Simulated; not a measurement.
Single sheet of InAs (a trial structure of the honeycomb type):

```xyz
2
Lattice="4.3354 0.0000 0.0000 -2.1677 3.7546 0.0000 0.0000 0.0000 28.0000" Properties=species:S:1:pos:R:3 pbc="T T F"
In    0.0000    2.5031   14.3343
As    2.1677    1.2515   13.6657
```

The calculation used an electronic-structure code, DFT PBE+D3(BJ), scalar-relativistic, plane waves, PAW. Plane waves to 420 eV, a k mesh through Γ of 12×12×1 on the computed 4-atom cell and Gaussian smearing (0.01 eV); no spin polarisation. No periodic images along c.

Two copies are stacked at this cell; shifts count in fractions of a and b, turns are about the origin, and heights relax. Binding counts from two free sheets, negative where bound; one atom of each layer keeps its place in the plane.

**Question.** What binding, spacing and gap does each stacking have?

**Answer.**
| stacking | binding (meV/Å²) | centre to centre (Å) | between outer atoms (Å) | gap (mesh and path) |
| --- | --- | --- | --- | --- |
| Upper layer shifted by (0, 0) | -10.3 | 4.38 | 3.69 | 0.08 eV |
| Upper layer shifted by (0.333, 0.667) | -21.7 | 3.52 | 2.81 | 0.63 eV |
| Upper layer shifted by (0.667, 0.333) | -34.9 | 3.59 | 2.87 | 0.16 eV |
| Upper layer shifted by (0.5, 0) | -28.6 | 3.47 | 2.71 | 0.40 eV |
| Upper layer turned by 180 degrees and shifted by (0, 0) | -29.8 | 3.57 | 2.90 | none (metal or semimetal) |
| Upper layer turned by 180 degrees and shifted by (0.333, 0.667) | -13.3 | 4.04 | 3.31 | 0.28 eV |
| Upper layer turned by 180 degrees and shifted by (0.667, 0.333) | -20.6 | 3.60 | 2.86 | 0.33 eV |
| Upper layer turned by 180 degrees and shifted by (0.5, 0) | -20.1 | 3.40 | 2.56 | 0.27 eV |

The smearing is narrow for a metal on this mesh. Gaps are read on the k points sampled, so a band crossing between them can be missed.

Wall-clock times, where recorded: PBE+D3(BJ) relaxation (8 runs, 4 atoms), 54 s to 3.2 min each on 2 threads of Intel Xeon 6975P-C (Granite Rapids); PBE+D3(BJ) cell relaxation (2 atoms), 2.1 min on one thread of Arm Neoverse V1. Launch command of the longest: `dft run input.yaml --threads 2 --pin off --max-ram 5120MiB --backend cpu --events-out ev --progress --plain --runs-dir out`. The times give a sense of scale, and aren't a controlled comparison. The hosts were shared, so the times are rough. The program was a development build.
